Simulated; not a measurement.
**Two states of MnAs**

```
Mn As
1.0
     5.09587    2.54793    2.54793
     2.54793    5.09587    2.54793
     2.54793    2.54793    5.09587
Mn As
2 2
Direct
  0.00000 0.00000 0.00000
  0.50000 0.50000 0.50000
  0.25000 0.25000 0.25000
  0.75000 0.75000 0.75000
```

Level: PBE, with U_eff = 4.41 eV on Mn d (all-electron-ortho-atomic projectors); 420 eV; 6×6×6 Γ-centred mesh; fermi-dirac occupations (width 0.0373 eV); the program, fixed geometry.

State A: Mn1 down, Mn2 up (collinear spin). State B: Mn1 up, Mn2 up (collinear spin).

Problem. Which state is lower, and how do they differ?

Solution. State B is lower by 202.1 meV an atom at zero smearing; in free energy at this smearing B lies -201.5 meV an atom from A.

```
state  free energy (meV/atom)  largest moment in a small sphere (μB)  net moment (μB/cell)  gap on mesh (eV)  pressure (GPa)  largest force (eV/Å)
    A                   201.5                                   4.03                  0.00             metal            18.1                  0.00
    B                     0.0                                   4.09                  8.07             metal            17.2                  0.00
```

Origin: a known structure type with other elements, at an estimated volume, so it need not be a known compound. Caveats: the k mesh is coarse if the cell is a metal; atoms or cell far from equilibrium.

Cost: of two timed runs behind this (inputs of 4 atoms), the shorter needed 72 s of wall time and the longer 75 s, on one thread (processor not recorded). The program was a development build.
